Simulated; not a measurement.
The cell of AlP is invented: 4-connected net, two elements alternating (P6_422, No. 181). Lengths were set from tabulated atomic sizes, so they are only a guess.

```
Al P
1.0
     3.58427    0.00000    0.00000
    -1.79214    3.10407    0.00000
     0.00000    0.00000    8.05691
Al P
3 3
Direct
  0.00000 0.50000 0.33333
  0.50000 0.00000 0.00000
  0.50000 0.50000 0.66667
  0.50000 0.50000 0.16667
  0.00000 0.50000 0.83333
  0.50000 0.00000 0.50000
```

All numbers below come from DFT PBE, scalar-relativistic, plane waves, PAW. Cutoff 420 eV, Gaussian smearing, Γ-centred meshes. Cell and atoms relax first on a coarse mesh and then on a converged one. In between, the cell is made exact in the group found at 0.06 Å. The steps can't lower the symmetry of their start. No spin polarisation.

A guess keeps its type if space group and coordination stay and the shape of the cell changes little (axis ratios within about 15 %, angles within 6°); the volume may change.

Question: Does this structure survive the relaxation?

Answer: It keeps its type. The symmetry stays P6_422 (No. 181). The volume per atom grows by 24.5 %, from 14.9 to 18.6 Å³. The shortest distance goes from 2.24 Å (Al–P) to 2.41 Å (Al–P). The ratio c/a of the conventional cell changes by a factor of 1.00. Counting neighbours within 15 % of an atom's shortest distance, the start has Al 4, P 4 and the end Al 4, P 4.

The zero of energy is the elements' standard structures at the same level; no fitted shifts are applied. The references include black phosphorus.

Question: At what energy does it end?

Answer: −0.423 eV/atom. Whether it is stable depends on the other phases of the system, which aren't compared here.

The last run used a 12×12×4 mesh (in the run's order of axes) for its 6-atom cell and Gaussian smearing of 0.02 eV. The reference form of P is held partly by dispersion forces, which this level lacks. Symmetry constrained the relaxation, so the result can be a saddle point.

Wall times with 6 atoms in the input, where recorded: PBE single point, 3.1 s; PBE cell relaxation (2 runs), 20 to 38 s each. They ran on one thread of AMD EPYC 7R43 (Zen 3). Launch command: `dft run input.yaml --threads 1 --pin off --max-ram 2048MiB --backend cpu --events-out ev --progress --plain --runs-dir out`. This isn't a like-for-like benchmark. The hosts were shared, so the times are rough. The program was a development build.
